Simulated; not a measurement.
Level of theory: DFT PBE, scalar-relativistic, plane waves, PAW. Cutoff 420 eV, Γ-centred meshes of about 0.25 Å⁻¹ or finer for metals and 0.3 Å⁻¹ for insulators (2π included), Gaussian smearing. No spin polarisation.

All energies are static (0 K, no zero-point motion).

Compare these two cells of Cd4Sb2O, each relaxed at this level.

A.

Space group I4/mmm (No. 139). a = 6.419 Å, b = 6.419 Å, c = 8.371 Å, α = 90.00°, β = 90.00°, γ = 90.00°
```tsv
atom	site	symmetry	x	y	z
Cd	8h	m.2m	0.2492	0.7508	0.5000
Sb	4d	-4m2	0.0000	0.5000	0.2500
O	2a	4/mmm	0.0000	0.0000	0.0000
```

B.

Space group I4/mmm (No. 139). a = 4.828 Å, b = 4.828 Å, c = 14.206 Å, α = 90.00°, β = 90.00°, γ = 90.00°
```
atom  site  symmetry       x       y       z
  Cd    4c      mmm. 0.0000  0.5000  0.0000
  Cd    4e       4mm  0.5000  0.5000  0.3368
  Sb    4e       4mm  0.0000  0.0000  0.3610
   O    2a     4/mmm  0.0000  0.0000  0.0000
```

Problem. Which is lower in energy, and by how much?

Solution. B is lower, by 48 meV/atom. A has space group I4/mmm (No. 139), 24.6 Å³/atom and no gap on its mesh; B has space group I4/mmm (No. 139), 23.7 Å³/atom and no gap. Counting Cd or Sb atoms around O (for each partner element, those within 1.25 times its shortest distance or 1.15 times the sum of covalent radii, where it is the nearest in units of that sum or under 1.3), A has O 4 and B has O 6. The denser one is the lower, and pressure would at first widen the difference. In A, around Cd lie 1 O at 2.28 Å and 4 Sb at 3.09 Å; Sb has 8 Cd at 3.09 Å; around O lie 4 Cd at 2.28 Å. In B, Cd on a site of symmetry mmm is surrounded by 2 O at 2.41 Å and 4 Sb at 3.12 Å; around Sb lie 1 Cd at 2.81 Å, 4 Cd at 3.12 Å and 4 Cd at 3.43 Å; O is surrounded by 6 Cd at 2.32–2.41 Å; 1 more site not described. Both come from trial cells of a structure search, whose lowest cell (I4/mmm, 24.5 Å³/atom) lies 21 meV/atom below the lower of the two.

These runs have no spin–orbit coupling, which can matter for Sb. Cells relaxed within their symmetry can be saddle points. Some structure types and database cells were kept out of the candidates from the start, so a known form may be missing.

Cost: 3 of the runs behind this (PBE cell relaxation; inputs of 7 atoms) took 2.8 to 6.3 min of wall time each, on one thread of Arm Neoverse V2. Launch command: `dft run input.yaml --threads 1 --pin off --max-ram 2560MiB --backend cpu --events-out ev --progress --plain --runs-dir out`. The hosts were shared, so the times are rough. The program was a development build.
